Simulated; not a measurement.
**NbRh3 (element-swapped structure): how the settings move a single-point run**

Aim: see which settings change the result for NbRh3 (element-swapped structure), by how much, and at what cost.

Computed with an electronic-structure code (reference: DFT PBEsol, plane waves, PAW, scalar-relativistic, no spin polarisation, unless a step's input says otherwise).

## (1) The system as given

It takes space group Pm-3m (No. 221, cubic). Conventional cell: a = 3.894 Å, b = 3.894 Å, c = 3.894 Å, α = 90.00°, β = 90.00°, γ = 90.00°. Nb (site symmetry m-3m) is surrounded by 12 Rh at 2.75 Å. Rh (site symmetry 4/mmm) is surrounded by 4 Nb at 2.75 Å and 8 Rh at 2.75 Å.

Coordinates:

```cif
data_structure
_symmetry_space_group_name_H-M 'Pm-3m'
_symmetry_Int_Tables_number 221
_cell_length_a 3.8942
_cell_length_b 3.8942
_cell_length_c 3.8942
_cell_angle_alpha 90.000
_cell_angle_beta 90.000
_cell_angle_gamma 90.000
_cell_volume 59.05
loop_
_atom_site_label
_atom_site_type_symbol
_atom_site_symmetry_multiplicity
_atom_site_Wyckoff_symbol
_atom_site_fract_x
_atom_site_fract_y
_atom_site_fract_z
_atom_site_occupancy
Nb1 Nb 1 a 0.00000 0.00000 0.00000 1
Rh1 Rh 3 c 0.00000 0.50000 0.50000 1
```

## (2) Reference

File input.yaml:

```yaml
crystal:
  lattice:
    - [3.894186, 0.0, 0.0]
    - [0.0, 3.894186, 0.0]
    - [0.0, 0.0, 3.894186]
  atoms:
    - { symbol: Nb, position: [0.0, 0.0, 0.0] }
    - { symbol: Rh, position: [0.0, 0.5, 0.5] }
    - { symbol: Rh, position: [0.5, 0.0, 0.5] }
    - { symbol: Rh, position: [0.5, 0.5, 0.0] }
  symmetry: { tolerance: 0.0003 }
kpoints:
  mp_grid: { grid: [5, 5, 5], shift: [0, 0, 0] }
magnetization:
  spin_polarized: false
scf:
  occupations: { method: gaussian, width: 0.0564 }
hamiltonian:
  pseudopotentials: { kind: paw }
  xc: pbesol
basis:
  ecutwfc: 420
output:
  forces: true
  stress: true
  eigenvalues: true
```

Started as:

```bash
> dft run input.yaml --threads 1 --pin off --max-ram 2560MiB --backend cpu --events-out ev --progress --plain --runs-dir out
```

Standard output (excerpt; [...] marks lines left out):

```text
Warning: RAYON_NUM_THREADS=1 ignored (pool sized by the plan → 1); use --threads N
[...]
Pseudopotentials: kind: paw
Pseudopotential: Nb, paw, valence charge 13, recommended cutoff 420 eV (normal), Nb.paw
Pseudopotential: Rh, paw, valence charge 17, recommended cutoff 420 eV (normal), Rh.paw
Functional definition: PBEsol
[...]
Crystal: 4 atoms, lattice volume = 59.054 Å³
Basis set: ecut = 420 eV, 1189 PW (Γ), exchange–correlation on 54×54×54 points (8 copies of the dense FFT grid, shifted against one another)
Bands: 39, of which v1, the nominal top of the filled ones, is band 32 counted from 1 (31 counted from 0)
Symmetry: 48 space group operations
Space group: Pm-3m (ITA 221), of the structure as read, at distance tolerance 1.2e-3 Å
k-points: 10 of 125
[...]
SCF iter   1: F=—  HF=-23513.778558 eV  |F-HF|=—  |Δ(HF+E_count)|=         —  Δρ=6.76e-3  dr2=2.13e-2  ethr=1.77e-3  ⟨swp⟩=5.7  Hψ=1310  notcnv=0
[...]
SCF iter   6: F=-23513.774612 eV  HF=-23513.774612 eV  |F-HF|=1.25e-8  |Δ(HF+E_count)|=   1.41e-7  Δρ=5.82e-6  dr2=2.38e-8  ethr=1.56e-10  ⟨swp⟩=7.3  Hψ=1399  notcnv=0
[...]
SCF converged after 6 iterations
Free energy (F): -23513.774612 eV
[...]
E sigma→0 (E₀):  -23513.768099 eV
Entropy (-TS):   -0.013027 eV (-3.257 meV/atom)
Fermi energy:    21.035383 eV
[...]
--- Forces (eV/Å), atoms counted from 1 ---
  atom   1  Nb    -0.00000000     0.00000000     0.00000000
  atom   2  Rh     0.00000000     0.00000000    -0.00000000
  atom   3  Rh    -0.00000000    -0.00000000    -0.00000000
  atom   4  Rh     0.00000000     0.00000000    -0.00000000
[...]
--- Stress (GPa, compression-positive) ---
       -9.593455       0.000000       0.000000
        0.000000      -9.593455       0.000000
        0.000000       0.000000      -9.593455
  P = ⅓ Tr σ = -9.5935 GPa (-95.935 kbar)
--- Band table (eV; the first three rows and the last of 10) ---
[...]
```

Wall time 2.3 s (1 thread of Intel Xeon Platinum 8375C at 2.90GHz (Ice Lake), shared host); peak memory 0.37 GiB.

## (3) Changing settings: dr2_threshold 1.0e-09, chi_scale 0.3

input.yaml, as its differences from that of step 2:

```diff
@@ -17,2 +17,4 @@
   occupations: { method: gaussian, width: 0.0564 }
+  convergence: { dr2_threshold: 1.0e-09 }
+  initial_density: { chi_scale: 0.3 }
 hamiltonian:
```

Started as:

```bash
> dft run input.yaml --threads 1 --pin off --max-ram 2560MiB --backend cpu --events-out ev --progress --plain --runs-dir out
```

Standard output (excerpt; [...] marks lines left out):

```text
Warning: output.stress: scf.convergence.dr2_threshold = 1e-9 eV is looser than the 4e-10 eV advised for a printed stress (1e-10 eV for each atom of the cell: 4). What an SCF threshold leaves in a stress goes as its square root, and in the free energy as the threshold itself, and one [...]
Warning: RAYON_NUM_THREADS=1 ignored (pool sized by the plan → 1); use --threads N
[...]
[... 4 set-up lines as earlier in the session ...]
[...]
Crystal: 4 atoms, lattice volume = 59.054 Å³
Basis set: ecut = 420 eV, 1189 PW (Γ), exchange–correlation on 54×54×54 points (8 copies of the dense FFT grid, shifted against one another)
Bands: 39, of which v1, the nominal top of the filled ones, is band 32 counted from 1 (31 counted from 0)
[... 2 set-up lines as earlier in the session ...]
k-points: 10 of 125
[...]
SCF iter   1: F=—  HF=-23537.675822 eV  |F-HF|=—  |Δ(HF+E_count)|=         —  Δρ=4.23e-1  dr2=2.09e2  ethr=3.10e-3  ⟨swp⟩=6.2  Hψ=1363  notcnv=0
[...]
SCF iter  11: F=-23513.774612 eV  HF=-23513.774612 eV  |F-HF|=2.91e-10  |Δ(HF+E_count)|=  5.71e-10  Δρ=2.08e-6  dr2=6.30e-10  ethr=1.56e-12  ⟨swp⟩=9.7  Hψ=1520  notcnv=0
[...]
SCF converged after 11 iterations
Free energy (F): -23513.774612 eV
[...]
E sigma→0 (E₀):  -23513.768099 eV
Entropy (-TS):   -0.013027 eV (-3.257 meV/atom)
Fermi energy:    21.035405 eV
[...]
--- Forces (eV/Å), atoms counted from 1 ---
  atom   1  Nb    -0.00000000     0.00000000     0.00000000
  atom   2  Rh     0.00000000     0.00000000     0.00000000
  atom   3  Rh    -0.00000000    -0.00000000    -0.00000000
  atom   4  Rh    -0.00000000     0.00000000    -0.00000000
[...]
--- Stress (GPa, compression-positive) ---
       -9.593421       0.000000      -0.000000
       -0.000000      -9.593421       0.000000
        0.000000       0.000000      -9.593421
  P = ⅓ Tr σ = -9.5934 GPa (-95.934 kbar)
--- Band table (eV; the first three rows and the last of 10) ---
[...]
```

Wall time 2.3 s (1 thread of Intel Xeon Platinum 8375C at 2.90GHz (Ice Lake), shared host); peak memory 0.36 GiB.

With the changed convergence setting and start the energy agrees within 0.5 meV/atom. Cost: 11 SCF cycles against 6.

## (4) Variant: hubbard.sites [{species: Rh, l: d, u_eff: 3.0}], hubbard.double_counting fll

input.yaml, as its differences from that of step 2:

```diff
@@ -20,2 +20,3 @@
   xc: pbesol
+  hubbard: { sites: [{ species: Rh, l: d, u_eff: 3.0 }], double_counting: fll }
 basis:
```

Started as:

```bash
> dft run input.yaml --threads 1 --pin off --max-ram 2560MiB --backend cpu --events-out ev --progress --plain --runs-dir out
```

Standard output (excerpt; [...] marks lines left out):

```text
Warning: RAYON_NUM_THREADS=1 ignored (pool sized by the plan → 1); use --threads N
Nb: projections on atomic orbitals take those of the free atom [Ar 3d10] 4s2 4p6 4d4 5s1, of charge +0.00 (hamiltonian.pseudopotentials.projection_atoms); the dataset's partial waves leave at most 4.9e-6 of an orbital's norm unspanned inside its sphere
Rh: projections on atomic orbitals take those of the free atom [Ar 3d10] 4s2 4p6 4d8 5s1, of charge +0.00 (hamiltonian.pseudopotentials.projection_atoms); the dataset's partial waves leave at most 8.9e-6 of an orbital's norm unspanned inside its sphere
[...]
[... 4 set-up lines as earlier in the session ...]
[...]
Crystal: 4 atoms, lattice volume = 59.054 Å³
[...]
SCF iter   1: F=—  HF=-23509.935971 eV  |F-HF|=—  |Δ(HF+E_count)|=         —  Δρ=1.42e-1  dr2=1.26e1  ethr=3.10e-3  ⟨swp⟩=5.4  Hψ=1245  notcnv=0
[...]
SCF iter   9: F=-23507.367207 eV  HF=-23507.367207 eV  |F-HF|=6.66e-8  |Δ(HF+E_count)|=   4.30e-8  Δρ=8.10e-6  dr2=7.31e-8  ethr=1.56e-10  ⟨swp⟩=8.9  Hψ=1431  notcnv=0
[...]
SCF converged after 9 iterations
Free energy (F): -23507.367207 eV
[...]
E sigma→0 (E₀):  -23507.363778 eV
Entropy (-TS):   -0.006858 eV (-1.715 meV/atom)
Fermi energy:    20.564443 eV
[...]
--- Forces (eV/Å), atoms counted from 1 ---
  atom   1  Nb    -0.00000000     0.00000000    -0.00000000
  atom   2  Rh     0.00000000     0.00000000    -0.00000000
  atom   3  Rh     0.00000000    -0.00000000     0.00000000
  atom   4  Rh     0.00000000    -0.00000000     0.00000000
[...]
--- Stress (GPa, compression-positive) ---
       -9.653801       0.000000      -0.000000
       -0.000000      -9.653801       0.000000
        0.000000       0.000000      -9.653801
  P = ⅓ Tr σ = -9.6538 GPa (-96.538 kbar)
--- Band table (eV; the first three rows and the last of 10) ---
[...]
Occupation matrices written to <dir>
```

Run time: 4 s. Hardware: 1 thread of Intel Xeon Platinum 8375C at 2.90GHz (Ice Lake), shared host; peak memory 0.39 GiB.

Changing the Hubbard U moves the energy by +1.60 eV/atom. The U term adds an energy of its own, so the shift says nothing about which run is better. Cost: 9 SCF cycles against 6, 4 s against 2.3 s.

## (5) Changed: mixing.algorithm msr1, mixing.beta 0.3

input.yaml, as its differences from that of step 2:

```diff
@@ -17,2 +17,3 @@
   occupations: { method: gaussian, width: 0.0564 }
+  mixing: { algorithm: msr1, beta: 0.3 }
 hamiltonian:
```

Started as:

```bash
> dft run input.yaml --threads 1 --pin off --max-ram 2560MiB --backend cpu --events-out ev --progress --plain --runs-dir out
```

Standard output (excerpt; [...] marks lines left out):

```text
Warning: RAYON_NUM_THREADS=1 ignored (pool sized by the plan → 1); use --threads N
[...]
[... 4 set-up lines as earlier in the session ...]
[...]
Crystal: 4 atoms, lattice volume = 59.054 Å³
Basis set: ecut = 420 eV, 1189 PW (Γ), exchange–correlation on 54×54×54 points (8 copies of the dense FFT grid, shifted against one another)
Bands: 39, of which v1, the nominal top of the filled ones, is band 32 counted from 1 (31 counted from 0)
[... 2 set-up lines as earlier in the session ...]
k-points: 10 of 125
[...]
SCF iter   1: F=—  HF=-23513.778558 eV  |F-HF|=—  |Δ(HF+E_count)|=         —  Δρ=6.76e-3  dr2=2.13e-2  ethr=1.77e-3  ⟨swp⟩=5.7  Hψ=1310  notcnv=0
[...]
SCF iter   7: F=-23513.774612 eV  HF=-23513.774612 eV  |F-HF|=5.87e-9  |Δ(HF+E_count)|=   5.69e-8  Δρ=3.85e-6  dr2=9.86e-9  ethr=1.56e-10  ⟨swp⟩=7.3  Hψ=1394  notcnv=0
[...]
SCF converged after 7 iterations
Free energy (F): -23513.774612 eV
[...]
E sigma→0 (E₀):  -23513.768099 eV
Entropy (-TS):   -0.013027 eV (-3.257 meV/atom)
Fermi energy:    21.035384 eV
[...]
--- Forces (eV/Å), atoms counted from 1 ---
  atom   1  Nb     0.00000000     0.00000000     0.00000000
  atom   2  Rh     0.00000000    -0.00000000    -0.00000000
  atom   3  Rh    -0.00000000    -0.00000000    -0.00000000
  atom   4  Rh     0.00000000     0.00000000    -0.00000000
[...]
--- Stress (GPa, compression-positive) ---
       -9.593415       0.000000       0.000000
        0.000000      -9.593415       0.000000
        0.000000       0.000000      -9.593415
  P = ⅓ Tr σ = -9.5934 GPa (-95.934 kbar)
--- Band table (eV; the first three rows and the last of 10) ---
[...]
```

It took 1.6 s on 1 thread of Intel Xeon Platinum 8375C at 2.90GHz (Ice Lake), shared host; peak memory 0.36 GiB.

Same state: the changed mixing leaves the energy within 0.5 meV/atom. Cost: 7 SCF cycles against 6, 1.6 s against 2.3 s.

## (6) Changing settings: starting moments, spin_polarized true, xc rpbe

File input.yaml:

```yaml
crystal:
  lattice:
    - [3.894186, 0.0, 0.0]
    - [0.0, 3.894186, 0.0]
    - [0.0, 0.0, 3.894186]
  atoms:
    - { symbol: Nb, position: [0.0, 0.0, 0.0], spin: 0.2 }
    - { symbol: Rh, position: [0.0, 0.5, 0.5], spin: 0.2 }
    - { symbol: Rh, position: [0.5, 0.0, 0.5], spin: 0.2 }
    - { symbol: Rh, position: [0.5, 0.5, 0.0], spin: 0.2 }
  symmetry: { tolerance: 0.0003 }
kpoints:
  mp_grid: { grid: [5, 5, 5], shift: [0, 0, 0] }
magnetization:
  spin_polarized: true
scf:
  occupations: { method: gaussian, width: 0.0564 }
hamiltonian:
  pseudopotentials: { kind: paw }
  xc: rpbe
basis:
  ecutwfc: 420
output:
  forces: true
  stress: true
  eigenvalues: true
```

Started as:

```bash
> dft run input.yaml --threads 1 --pin off --max-ram 2560MiB --backend cpu --events-out ev --progress --plain --runs-dir out
```

Standard output (excerpt; [...] marks lines left out):

```text
Warning: RAYON_NUM_THREADS=1 ignored (pool sized by the plan → 1); use --threads N
[...]
[... 3 set-up lines as earlier in the session ...]
Functional definition: RPBE
[...]
Crystal: 4 atoms, lattice volume = 59.054 Å³
Basis set: ecut = 420 eV, 1189 PW (Γ), exchange–correlation on 54×54×54 points (8 copies of the dense FFT grid, shifted against one another)
Bands: 39, of which v1, the nominal top of the filled ones, is band 32 counted from 1 (31 counted from 0)
[... 2 set-up lines as earlier in the session ...]
Magnetic group: BNS 221.92 (UNI 1594), of the structure as read, at distance tolerance 1.2e-3 Å
k-points: 10 of 125
[...]
Starting moments: Σ|m| = 0.8 μB on 4 of 4 sites
[...]
Absolute magnetization: 0.3682 μB (∫|ρ↑−ρ↓|, with the PAW one-centre terms)
Spin contamination: 0.0007 ħ² per cell (⟨S²⟩ above its minimum at these occupations)
Per-site moments (μB) at R_I (Å): [(-0.006621026451580697, 1.1358621977182082), (0.11512505656086527, 1.1358621977182082), (0.11512505656086537, 1.1358621977182082), (0.11512505656086512, 1.1358621977182082)]
Free energy (F): -23792.364024 eV
[...]
E sigma→0 (E₀):  -23792.361049 eV
Entropy (-TS):   -0.005949 eV (-1.487 meV/atom)
Fermi energy:    21.267104 eV
[...]
--- Forces (eV/Å), atoms counted from 1 ---
  atom   1  Nb    -0.00000000    -0.00000000    -0.00000000
  atom   2  Rh     0.00000000     0.00000000     0.00000000
  atom   3  Rh     0.00000000    -0.00000000     0.00000000
  atom   4  Rh     0.00000000     0.00000000     0.00000000
[...]
--- Stress (GPa, compression-positive) ---
        3.763284      -0.000000      -0.000000
        0.000000       3.763284       0.000000
        0.000000       0.000000       3.763284
  P = ⅓ Tr σ = 3.7633 GPa (37.633 kbar)
--- Band table (eV; the first three rows and the last of 20) ---
[...]
```

Run time: 3.8 s. Hardware: 1 thread of Intel Xeon Platinum 8375C at 2.90GHz (Ice Lake), shared host; peak memory 0.4 GiB.

After a change of functional the difference of the totals has no physical meaning; the pressure goes from -9.6 to 3.8 GPa and the absolute moment goes from 0.00 to 0.37 μB. The spin polarisation changed too. Cost: 12 SCF cycles against 6, 3.8 s against 2.3 s.

## (7) Comparison

| run | ending | energy change | pressure (GPa) | gap (eV) | abs. moment (μB) | force (eV/Å) | cycles | time |
| --- | --- | --- | --- | --- | --- | --- | --- | --- |
| reference | converged | 0 | -9.6 | 0.00 | 0.00 | 0.00 | 6 | 2.3 s |
| 1: dr2_threshold 1.0e-09, chi_scale 0.3 | converged | 0.0 meV/atom | -9.6 | 0.00 | 0.00 | 0.00 | 11 | 2.3 s |
| 2: hubbard.sites [{species: Rh, l: d, u_eff: 3.0}], hubbard.double_counting fll | converged | +1.60 eV/atom (U changed: no physical gain or loss) | -9.7 | 0.00 | 0.00 | 0.00 | 9 | 4 s |
| 3: mixing.algorithm msr1, mixing.beta 0.3 | converged | 0.0 meV/atom | -9.6 | 0.00 | 0.00 | 0.00 | 7 | 1.6 s |
| 4: starting moments, spin_polarized true, xc rpbe | converged | not comparable | 3.8 | - | 0.37 | 0.00 | 12 | 3.8 s |

Residual by cycle in the longest SCF loop of each run; runs are numbered as in the table. The quantity is the density residual dr2, in eV.

```
cycle  reference    run 1    run 2    run 3    run 4
    1     0.0213      209     12.6   0.0213     11.6
    2     0.0041     14.7     1.82  0.00733     4.01
    3     2.8e-4    0.299     0.36   9.5e-4    0.322
    4     9.0e-6   0.0527   0.0121   7.1e-5   0.0307
    5     5.0e-7    0.006  0.00396   3.9e-6  0.00373
    6     2.4e-8   2.6e-4   5.7e-5   2.5e-7  0.00194
    7          -   4.5e-5   6.5e-6   9.9e-9   2.6e-5
    8          -   2.6e-6   2.0e-7        -   1.1e-6
    9          -   1.0e-7   7.3e-8        -   5.0e-7
   10          -   3.4e-9        -        -   6.0e-9
   11          -  6.3e-10        -        -  7.4e-10
   12          -        -        -        -  1.0e-10
```

Of the converged runs whose energies compare with the reference's, none moves it noticeably. A changed U is a change of model: its shifts are not errors of convergence. Of the variants the dearest is «hubbard.sites [{species: Rh, l: d, u_eff: 3.0}], hubbard.double_counting fll» (4 s), the cheapest «mixing.algorithm msr1, mixing.beta 0.3» (1.6 s), on a shared host.

Caveats on the reference run: it is run without spin, though an odd electron count or open d shells could carry moments; its mesh is coarse for a cell with so small a gap or none; the structure is made up and not relaxed.
